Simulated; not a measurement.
A trial structure of Si2Bi2Se was built thus: species swapped into a database cell of NiH2O2 (P-3m1, No. 164), with Se on the Ni sites, Si on the H sites and Bi on the O sites. The dimensions are guesses.

```
Si Bi Se
1.0
     4.38849    0.00000    0.00000
    -2.19425    3.80055    0.00000
     0.00000    0.00000    6.46456
Si Bi Se
2 2 1
Direct
  0.33333 0.66667 0.45370
  0.66667 0.33333 0.54630
  0.33333 0.66667 0.21530
  0.66667 0.33333 0.78470
  0.00000 0.00000 0.00000
```

Theory: DFT PBE, scalar-relativistic, plane waves, PAW. Cutoff 420 eV, Gaussian smearing, Γ-centred meshes. Cell and atoms relax first on a coarse mesh, the cell is then made exact in the group found at 0.06 to 0.08 Å, and last on a converged mesh; the steps can't lower the symmetry of their start. No spin polarisation.

A guess keeps its type if space group and coordination stay and the shape of the cell changes little (axis ratios within about 15 %, angles within 6°); the volume may change.

Question: Does it keep its structure type, or change into something else?

Answer: It doesn't keep its type. The symmetry stays P-3m1 (No. 164). The volume per atom grows by 14.7 %, from 21.6 to 24.7 Å³. The shortest distance goes from 1.54 Å (Si–Bi) to 2.42 Å (Si–Si). The ratio c/a of the conventional cell changes by a factor of 1.75. Counting neighbours within 15 % of an atom's shortest distance, the start has Bi 1, Se 6, Si 1 and the end Bi 7, Se 6, Si 3. In detail, at the end Si has 3 Si at 2.42 Å and 4 Bi at 3.18–3.30 Å; around Bi lie 3 Se at 3.05 Å, 4 Si at 3.18–3.30 Å and 6 Bi at 3.81 Å; around Se lie 6 Bi at 3.05 Å and 6 Se at 3.81 Å.

```cif
data_structure
_symmetry_space_group_name_H-M 'P-3m1'
_symmetry_Int_Tables_number 164
_cell_length_a 3.8127
_cell_length_b 3.8127
_cell_length_c 9.8229
_cell_angle_alpha 90.000
_cell_angle_beta 90.000
_cell_angle_gamma 120.000
_cell_volume 123.66
loop_
_atom_site_label
_atom_site_type_symbol
_atom_site_symmetry_multiplicity
_atom_site_Wyckoff_symbol
_atom_site_fract_x
_atom_site_fract_y
_atom_site_fract_z
_atom_site_occupancy
Si1 Si 2 d 0.33333 0.66667 0.55139 1
Bi1 Bi 2 d 0.33333 0.66667 0.21496 1
Se1 Se 1 a 0.00000 0.00000 0.00000 1
```

The zero of energy is the elements' standard structures at the same level; no fitted shifts are applied.

Question: At what energy does it end?

Answer: +0.16 eV/atom. It can't be a ground state, since the elements alone are lower.

The last run used a 12×12×4 mesh (in the run's order of axes) for its 5-atom cell and Gaussian smearing of 0.10 eV. These runs have no spin–orbit coupling, which can matter for Bi. The reference form of Se is held partly by dispersion forces, which this level lacks. A structure relaxed within its symmetry needn't be a true minimum. Another cell of the same search, in Cmc2_1, lies 61 meV/atom lower, so this cell isn't the stable form at this level.

Cost: 4 of the runs behind this (PBE cell relaxation; inputs of 5 to 10 atoms) needed 13 s to 3.5 min of wall time each, on one thread of AMD EPYC 9R45 (Zen 5). Launch command: `dft run input.yaml --threads 1 --pin off --max-ram 2560MiB --backend cpu --events-out ev --progress --plain --runs-dir out`. The hosts were shared with other jobs. The program was a development build.
